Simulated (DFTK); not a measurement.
A run of DFTK 0.8.2:

The input run.jl:

```julia
using DFTK
using PseudoPotentialData
using Unitful, UnitfulAtomic
using LinearAlgebra, Printf
include("save.jl")
disable_threading()

# lattice vectors are the columns
lattice = austrip(1u"Å") * [       3.06611       -1.53306            0.0;
                      0.0        2.65533            0.0;
                      0.0            0.0        3.85502]
symbols   = [:Ta, :O]
positions = [[-0.00118, 0.004284, 0.499205],
             [-0.000175, -0.001939, -0.002834]]
pseudopotentials = PseudoFamily("dojo.nc.sr.pbe.v0_4_1.standard.upf")
elements = Dict(s => ElementPsp(s, pseudopotentials) for s in unique(symbols))
atoms    = [elements[s] for s in symbols]

build_model(lattice, positions; symmetries=true) =
    model_DFT(lattice, atoms, positions;
              functionals=PBE(),
              temperature=austrip(0.05u"eV"),
              smearing=Smearing.FermiDirac(),
              symmetries)
Ecut  = 42.0  # hartree
kgrid = [10, 10, 7]
tol   = 1e-6
to_GPa = ustrip(uconvert(u"GPa", 1u"hartree/bohr^3"))

model = build_model(lattice, positions)
basis = PlaneWaveBasis(model; Ecut, kgrid)
display(basis)
scfres = self_consistent_field(basis;
                               tol,
                               nbandsalg=AdaptiveBands(model; n_bands_converge=14))
display(scfres.energies)
@printf "Fermi level: %.6f eV\n" ustrip(auconvert(u"eV", something(scfres.εF, NaN)))
forces = compute_forces_cart(scfres)
println("Forces (eV/Å)")
for (s, f) in zip(symbols, forces)
    @printf "%-3s %12.6f %12.6f %12.6f\n" s ustrip.(auconvert.(u"eV/Å", f))...
end
stress = compute_stresses_cart(scfres)
println("Stress (GPa)")
display(round.(stress * to_GPa; digits=4))
println("Levels at the first k-point (eV): ", round.(ustrip.(auconvert.(u"eV", scfres.eigenvalues[1][1:scfres.n_bands_converge])); digits=4))
save_scf!(scfres; forces, stress)
```

Potentials or basis: dojo.nc.sr.pbe.v0_4_1.standard.upf (PBE).

Run with:

```sh
$ julia --threads=1 run.jl  # save.jl only writes the numbers to a file and isn't shown; printed stress counts tension as positive; times include loading and compiling
```

Hardware: 1 thread of Intel(R) Xeon(R) Platinum 8375C CPU @ 2.90GHz (Ice Lake), on a shared host.

Question: Estimate the wall time of this run.

Answer: It took 33 min on 1 thread of Intel(R) Xeon(R) Platinum 8375C CPU @ 2.90GHz (Ice Lake) (shared host), peak memory 8.8 GiB. Counts: scf iterations 12, k points 700, plane waves 2793, bands 14.
